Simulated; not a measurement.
# Two states of MnSnF6

```yaml
crystal:
  lattice:
    - [2.67604, 4.69017, -0.04707]
    - [-2.53874, 4.61090, 0.01118]
    - [-0.09650, -3.11841, 4.56821]
  atoms:
    - { symbol: Sn, position: [0.06037, 0.01725, 0.01158] }
    - { symbol: Mn, position: [0.49904, 0.52090, 0.52005] }
    - { symbol: F, position: [0.47114, 0.76948, 0.29372] }
    - { symbol: F, position: [0.07766, 0.42298, 0.29244] }
    - { symbol: F, position: [0.85803, 0.97983, 0.24538] }
    - { symbol: F, position: [0.57330, 0.20500, 0.79258] }
    - { symbol: F, position: [0.96901, 0.52576, 0.71793] }
    - { symbol: F, position: [0.20331, 0.02749, 0.74011] }
```

Level: r2SCAN, with U = 6.91 eV and J = 0.9 eV on Mn d (atomic projectors); 500 eV; 4×4×4 (shifted by 0, 0.5, 0 steps) mesh; fermi-dirac occupations (width 0.1 eV); the program, fixed geometry.

State A: no moments (no spin polarisation). State B: Mn2 up (collinear spin).

Which state is lower, and how do they differ?

State B is lower by 851.9 meV an atom at zero smearing; in free energy at this smearing B lies -843.3 meV an atom from A.

```json
{"state": "A", "free energy (meV/atom)": "843.3", "largest moment in a small sphere (μB)": "0.00", "net moment (μB/cell)": "0.00", "gap on mesh (eV)": "metal", "pressure (GPa)": "-14.2", "largest force (eV/Å)": "3.87"}
{"state": "B", "free energy (meV/atom)": "0.0", "largest moment in a small sphere (μB)": "4.32", "net moment (μB/cell)": "5.00", "gap on mesh (eV)": "2.50", "pressure (GPa)": "-10.7", "largest force (eV/Å)": "3.97"}
```

Origin: a strained cell with displaced atoms, so it need not be a known compound. Caveats: an odd or shifted mesh can miss the band edges, so this level's true gap may be smaller; no spin-orbit coupling, which can shift this gap by tenths of an eV; atoms or cell far from equilibrium; odd electron count without spin polarisation, so a magnetic state may lie lower; the Fermi level lies in a narrow band between gaps, which spin or distortion may split; the k mesh is coarse if the cell is a metal.

Two timed runs behind this (inputs of 8 atoms) took 98 s of wall time each, on one thread (processor not recorded). The program was a development build.
